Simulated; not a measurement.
**Li2CrO4 — O-17 NMR of the central transition**

Cell: an entry of the Crystallography Open Database (COD), ions relaxed with PBE at fixed cell.

Space group R-3:H (No. 148); a = 14.0050, c = 9.4050 Å, γ = 120.00°.

```csv
site,Wyckoff,site symmetry,x,y,z
Li1,18f,1,0.7915,0.9838,0.5848
Li7,18f,1,0.1206,0.6480,0.5846
Cr,18f,1,0.7909,0.9871,0.2503
O19,18f,1,0.4596,0.2534,0.4397
O25,18f,1,0.7959,0.9241,0.3962
O31,18f,1,0.8978,0.1136,0.2485
O37,18f,1,0.3442,0.3292,0.5841
```

One atom of each set is listed; the run and its k-mesh use a cell of 42 atoms with edges of 8.67, 8.67, 8.67 Å.

All values are calculated (DFT, r2SCAN, plane waves and PAW, scalar-relativistic, 500 eV cutoff, Γ-centred 3×3×3 k-points, Fermi–Dirac smearing 0.02 eV), not measured.

O-17 has I = 5/2 and Q = -25.58 mb (Pyykkö 2018); at 7.05 T its Larmor frequency is ν₀ = 40.7 MHz. Only the quadrupole interaction is simulated: positions count from each site's isotropic chemical shift, and J coupling is left out, as are shift anisotropy and dipolar coupling, which fast spinning averages.

Problem. What does the O-17 spectrum (fast magic-angle spinning) show for each site?

Solution. 

```
site                                               first shell  C_Q (MHz)     η  P_Q (MHz)  δ_QIS (ppm)  breadth (kHz)
 O19                       1 Cr at 1.65 Å, 2 Li at 1.97–1.99 Å      -2.35  0.16       2.36        -20.2           1.84
 O25                       1 Cr at 1.65 Å, 2 Li at 1.95–1.97 Å      -2.35  0.09       2.35        -20.0           1.79
 O31  1 Cr at 1.65 Å, 2 Li at 1.94–1.95 Å; also 1 Li at 3.17 Å      -2.37  0.27       2.40        -20.9           1.94
 O37                       1 Cr at 1.65 Å, 2 Li at 1.95–1.96 Å      -2.57  0.09       2.57        -24.0           2.15
```

δ_QIS = −(ν_Q²/30ν₀²)[I(I+1) − 3/4](1 + η²/3) × 10⁶ ppm with ν_Q = 3|C_Q|/[2I(2I−1)]; it falls as 1/B₀² in ppm, and the breadth as 1/B₀ in kHz.

At O19, O25, O31 and O37 V_zz points along its shortest bond, to Cr (within 3°) in each case.

The largest force is 0.5 eV/Å, so the atoms aren't at the calculated equilibrium and relaxing them would move these values. The database entry as given showed forces above 3 eV/Å or a pressure above 30 GPa, though relaxing it moves no atom far.

Timing: the run behind this (42 atoms in its input) took 2.4 min on one thread of Arm Neoverse V2. The command was `dft run input.yaml --threads 1 --pin off --max-ram 3072MiB --backend cpu --events-out ev --progress --plain --runs-dir out`. The host was shared with other jobs. The program was a development build.
